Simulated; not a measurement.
**AlCl: relaxation of the atoms with PBE**

Crystal: AlCl.

```
Al Cl
1.0
     0.00000    2.84863    2.90561
     2.84863    0.00000    2.90561
     2.84863    2.84863    0.00000
Al Cl
1 1
Cartesian
  2.8486 2.8486 2.9056
  0.0000 0.0000 0.0000
```

The cell was built by a generator and needn't be a form met in nature.

The cell isn't the ideal one: strained by +2 %.

- Program: an electronic-structure code
- Task: relaxation of the atoms
- Functional: PBE
- Potentials or basis: built-in PAW
- Cutoff: 420 eV (not typed: the program's choice for these potentials)
- k mesh: 8 × 8 × 8
- Occupations: fermi-dirac, width 0.05 eV
- Spin: no spin polarisation

| Item | Value |
| --- | --- |
| Pressure after relaxing | 5.0 GPa |
| Band gap on the k mesh | 0.41 eV, direct |

Stress tensor (GPa, compression positive):
```
5.33 0.00 0.00
0.00 5.33 0.00
0.00 0.00 4.23
```

Final structure:
```xyz
2
Lattice="0.0000 2.8486 2.9056 2.8486 0.0000 2.9056 2.8486 2.8486 0.0000" Properties=species:S:1:pos:R:3 pbc="T T T"
Al    2.8486    2.8486    2.9056
Cl    0.0000    0.0000    0.0000
```

Levels at points of the mesh, in eV from the valence-band top:
| k point | band 3 | band 4 | band 5 | band 6 | band 7 | band 8 |
| --- | --- | --- | --- | --- | --- | --- |
| (0.00, 0.00, 0.00) | -4.72 | -4.62 | -4.08 | 5.10 | 5.20 | 5.38 |
| (0.00, 0.00, -0.50) | -4.85 | -4.84 | 0.00 | 0.41 | 2.27 | 2.38 |
| (0.00, -0.50, -0.50) | -5.57 | -5.42 | -3.38 | 2.56 | 4.02 | 4.77 |
| (-0.50, -0.50, 0.00) | -5.47 | -5.47 | -3.36 | 2.60 | 3.78 | 5.06 |

Run time: 0.96 s on 2 threads of Arm Neoverse V2 (shared host), peak memory 0.3 GiB.

Caveat: the relaxation stopped at its first step, so nothing moved; the thresholds are loose for stress. A k mesh can miss the band edges.
